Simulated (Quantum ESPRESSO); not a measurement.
Crystal: TiS.

```
CELL_PARAMETERS angstrom
3.60866 0.00000 0.00000
-1.80433 3.12519 0.00000
0.00000 0.00000 3.52187
ATOMIC_POSITIONS crystal
Ti 0.00000 0.00000 0.00000
S 0.66667 0.33333 0.50000
```

The cell comes from a database or a generator and needn't be the stable form of this composition.

Base run:

* Program: Quantum ESPRESSO 7.5
* Functional: PBE
* Potentials or basis: PseudoDojo 0.4.1 SR PBE standard
* Cutoff: 1143 eV
* Density cutoff: 4572 eV
* k mesh: 6 × 6 × 5
* Occupations: gaussian, width 0.05 eV
* Spin: collinear spin, ferromagnetic start
* Starting moments: [2.0, 0.0] μB
* Hubbard terms: Ti d U = 7 eV

Its results: band gap on the k mesh none (metal or under the smearing width); pressure -0.5 GPa; net moment 2.00 μB per cell; site moments Ti +1.75; S -0.21 μB.

The run is repeated on the same cell with these changes: functional from PBE to LDA. What comes out?

Band gap on the k mesh none (metal or under the smearing width); pressure -6.2 GPa; net moment 2.00 μB per cell; site moments Ti +1.71; S -0.17 μB.

LDA binds more tightly than PBE, so the same cell stands under less pressure.

Caveats: the potentials were made for another functional, which shifts forces and pressure (some runs).

Wall time of the runs with 2 atoms in the input: PBE+U single point, 26 s; LDA+U single point, 27 s. They ran on 2 MPI ranks of Arm Neoverse V2. Launch command of the longer: `OMP_NUM_THREADS=1 mpirun -n 2 pw.x -nk 2 -in pw.in > pw.out`. This isn't a like-for-like benchmark. The hosts were shared with other jobs, which can slow a run.
